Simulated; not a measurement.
An ordered 4-atom cell of KYSe2 on the rocksalt lattice (R-3m), relaxed with r2SCAN in a PAW code. The symmetry is R-3m (No. 166, trigonal); a = 4.200 Å, c = 22.831 Å in the conventional setting, 29.07 Å³ an atom. K is surrounded by 6 Se at 3.30 Å; Y is surrounded by 6 Se at 2.89 Å; Se is surrounded by 3 Y at 2.89 Å and 3 K at 3.30 Å.

The axes x, y and z are those of this cell:
```yaml
crystal:
  lattice:
    - [2.10014, 1.21251, 7.61039]
    - [-2.10014, 1.21251, 7.61039]
    - [0.00000, -2.42503, 7.61039]
  atoms:
    - { symbol: K, position: [0.00000, 0.00000, 0.00000] }
    - { symbol: Y, position: [0.50000, 0.50000, 0.50000] }
    - { symbol: Se, position: [0.23543, 0.23543, 0.23543] }
    - { symbol: Se, position: [0.76457, 0.76457, 0.76457] }
```

Unstrained: PBE gives an indirect gap of 1.940 eV, from Γ to F; the least direct gap is 2.730 eV at F. With r2SCAN the valence top lies at Γ and the conduction bottom at F, 2.358 eV higher; the smallest vertical gap, at F, is 3.166 eV. The HSE06 gap is indirect, 2.812 eV (Γ to F), below the direct gap of 3.704 eV at F. Meshes: PBE 8×8×8, r2SCAN 8×8×8, HSE06 6×6×6. Strains are changes of length per length. After each strain the atoms were relaxed again with r2SCAN within the symmetry that the strain leaves, so tilts or polar shifts that break it weren't tested; points keep the names that they have in the unstrained zone. All values are calculated for a non-magnetic cell, which may be hypothetical.

Q: Estimate what uniaxial -4.63 % along z, other directions held does to the gap.

A: PBE: the gap goes from 1.940 to 1.931 eV (-0.009 eV); with r2SCAN the top three valence levels at Γ, grouped 2+1 from the top over 316 meV, become 2+1 over 118 meV. r2SCAN: the gap goes from 2.358 to 2.349 eV (-0.009 eV). The r2SCAN energy rises by 13.2 meV an atom.

Spin-orbit coupling is left out.

The splittings at Γ are without spin-orbit coupling, which regroups them where it is of like size or larger.

Wall-clock times with 4 atoms in the input: PBE single point (2 runs), 4.2 to 8 s each; r2SCAN single point (2 runs), 12 to 19 s each; HSE06 single point, 4.5 min. They ran on 4 threads of Arm Neoverse N1 or Arm Neoverse V1. Launch command of the longest: `dft run input.yaml --threads 4 --pin off --max-ram 4608MiB --backend cpu --events-out ev --progress --plain --runs-dir out`. The times give a sense of scale, and aren't a controlled comparison. The hosts were shared with other jobs. The program was a development build.
